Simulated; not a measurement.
# Fe, fcc: geometry optimisation

Computed with an electronic-structure code, DFT, LDA (PW92), plane waves (420 eV) with PAW, scalar-relativistic. The PAW files were generated under PBE, with cores re-solved for the functional.

k-point mesh 15×15×15, Fermi-Dirac smearing 0.05 eV, starting moments 2.50 μB. Cell and atoms relax.

Starting structure:

```
CELL_PARAMETERS angstrom
0.00000 1.80578 1.80578
1.80578 0.00000 1.80578
1.80578 1.80578 0.00000
ATOMIC_POSITIONS crystal
Fe 0.00000 0.00000 0.00000
```

**Question.** What cell does the relaxation end in?

**Answer.** Fm-3m with a = 3.373 Å; 9.60 Å³ per atom against 11.78 at the start (-18.5 %).

**Question.** How much energy does the relaxation gain?

**Answer.** 336.2 meV per atom.

**Question.** Which magnetic state does it end in?

**Answer.** non-magnetic.

Run time: the run behind this took 14 s of wall time on 2 threads (processor not recorded). The program was a development build.
